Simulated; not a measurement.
## InP (wurtzite type) under strong compression

```
CELL_PARAMETERS angstrom
4.20696 0.00000 0.00000
-2.10348 3.64334 0.00000
0.00000 0.00000 6.90310
ATOMIC_POSITIONS crystal
In 0.33333 0.66667 0.00063
In 0.66667 0.33333 0.50063
P 0.33333 0.66667 0.37537
P 0.66667 0.33333 0.87537
```

The cell comes from a relaxation on PAW files under the same functional, begun from a prototype that needn't be the stable phase.

Its volume is scaled, and at each volume shape and atoms are relaxed on PAW files; all methods then take that cell.

Level of theory: DFT with PBE, scalar-relativistic, in the program; a Γ-centred 9×9×5 k mesh, Fermi–Dirac smearing of 0.08 eV, no spin polarisation. LAPW: all electrons, basis error target 1 meV/atom; PAW: frozen-core files, cutoff 420 eV; crystal datasets: all electrons, by PAW datasets that the program makes for each cell.

Energies are extrapolated to zero smearing and count from the unscaled cell; pressure is positive in compression; gaps take the mesh and a band path. No temperature or zero-point motion is included.

| V/V0 | V (Å³/atom) | P LAPW (GPa) | ΔE LAPW (eV/atom) | P PAW − LAPW (GPa) | ΔE PAW − LAPW (meV/atom) | gap (eV) | space group | shortest distance (Å) |
| --- | --- | --- | --- | --- | --- | --- | --- | --- |
| 1.00 | 26.45 | 0.00 | 0.000 | -0.01 | 0.0 | 0.50 | P6_3mc | 2.578 |
| 0.94 | 24.86 | 4.23 | 0.020 | 0.00 | 0.0 | – | P6_3mc | 2.526 |
| 0.88 | 23.28 | 10.17 | 0.089 | 0.01 | 0.1 | – | P6_3mc | 2.472 |
| 0.80 | 21.16 | 22.0 | 0.296 | 0.03 | 0.4 | 1.57 | P6_3mc | 2.395 |
| 0.72 | 19.05 | ? | ? | ? | ? | ? | ? | ? |
| 0.64 | 16.93 | 67.4 | 1.407 | 0.14 | 2.2 | 0.00 | P6_3mc | 2.206 |

Task: Fit the Vinet equation to the LAPW pressures shown (residuals weighted by 1/(|P| + 0.03·Pmax)), and predict the pressure of the withheld row.

Result: The fit gives V0 = 26.45 Å³/atom, B0 = 60.6 GPa and B0′ = 4.35. At 19.05 Å³/atom, x = (V/V0)^(1/3) = 0.8963, and P = 3·B0·(1 − x)/x²·exp[1.5·(B0′ − 1)·(1 − x)] = 39.5 GPa. The run itself gave 40.6 GPa (-2.7 % off) and ΔE = 0.700 eV/atom.

Task: At the smallest volume, how far do crystal datasets lie from LAPW in pressure?

Result: crystal datasets: 0.00 GPa, on a LAPW pressure of 67.4 GPa.

Task: How do the Löwdin populations by LAPW change from the unscaled cell to the last row?

Result: In 5s 1.06 → 0.87, In 5p 1.68 → 1.96, In 4d 9.98 → 9.94, P 3s 1.46 → 1.26, P 3p 3.81 → 3.99 electrons an atom. These are projections on the shells that the free atoms fill; 0.08 e a cell lies outside them at the start and 0.11 e at the end.

Timing: 13 timed runs behind this (inputs of 4 atoms) needed 4.8 to 75 s of wall time each (median 42 s), on one thread of Intel Xeon Platinum 8488C (Sapphire Rapids). Launch command: `dft run input.yaml --threads 1 --pin off --max-ram 3072MiB --backend cpu --events-out ev --progress --plain --runs-dir out`. The hosts were shared with other jobs. The program was a development build.
